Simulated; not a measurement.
GaAs (wurtzite), relaxed with r2SCAN: space group P6_3mc (No. 186), hexagonal; conventional cell a = 3.994 Å, c = 6.585 Å, 22.75 Å³ an atom. Ga is surrounded by 4 As at 2.45–2.46 Å; As is surrounded by 4 Ga at 2.45–2.46 Å. It was then strained (epitaxial in the xy plane), atoms relaxed again within the symmetry left. Unstrained, HSE06 gives 1.354 eV (Γ, 6×6×4 mesh), and the band edges keep their places in every row. The normal direction was relaxed to zero stress. Stress is positive in compression. The structure was generated, not taken from experiment, and needn't be the ground state; spin polarisation is off.

Axes as in this cell:
```
CELL_PARAMETERS angstrom
3.99439 0.00000 0.00000
-1.99720 3.45925 0.00000
0.00000 0.00000 6.58457
ATOMIC_POSITIONS crystal
Ga 0.33333 0.66667 0.00059
Ga 0.66667 0.33333 0.50059
As 0.33333 0.66667 0.37441
As 0.66667 0.33333 0.87441
```

```csv
strain (%),ε,"ΔE_g, HSE06 (eV)","Δσ_xx, r2SCAN (GPa)"
-4.0,-0.0400,+0.064,+8.28
-3.0,-0.0300,+0.104,+5.97
-2.0,-0.0200,+0.104,+3.83
+1.0,+0.0100,-0.096,-1.67
+3.0,+0.0300,-0.458,-4.63
+4.0,+0.0400,-0.658,-5.90
```

(1) Fit ΔE_g = a x + b x² to these rows by least squares, with x = ε.

(2) Fit the change of σ_xx in the same way.

(3) Predict the withheld row at +2.26 % (x = +0.0226).

## Answers

(1) The normal equations take Σx² = 5.500e-03, Σx³ = -7.000e-06, Σx⁴ = 6.910e-06, ΣxΔE = -4.878e-02 and Σx²ΔE = -1.237e-03, and give a = -9.11 eV, b = -188.2 eV; the largest residual is 0.015 eV.

(2) Δσ_xx = -177.0 x + (744) x² GPa. The slope, 177 GPa, is the biaxial modulus of the film.

(3) ΔE_g ≈ -9.11 × (+0.0226) + (-188.2) × (+0.0226)² = -0.302 eV, and Δσ_xx ≈ -3.62 GPa. The runs give -0.302 eV and -3.61 GPa, off by 0.000 eV and +0.01 GPa.

Spin-orbit coupling is left out.

Wall time of the runs with 4 atoms in the input: r2SCAN single point (8 runs), 5 to 18 s each on 2 to 4 threads; HSE06 single point (8 runs), 48 to 87 s each on 2 to 4 threads, plus one NVIDIA H100 GPU for 7 of the runs. They ran on 2 to 4 threads of AMD EPYC 7R13 (Zen 3) or Intel Xeon 6975P-C (Granite Rapids), plus one NVIDIA H100 GPU for 7 of the runs. This isn't a like-for-like benchmark. The hosts were shared, so the times are rough. The program was a development build.
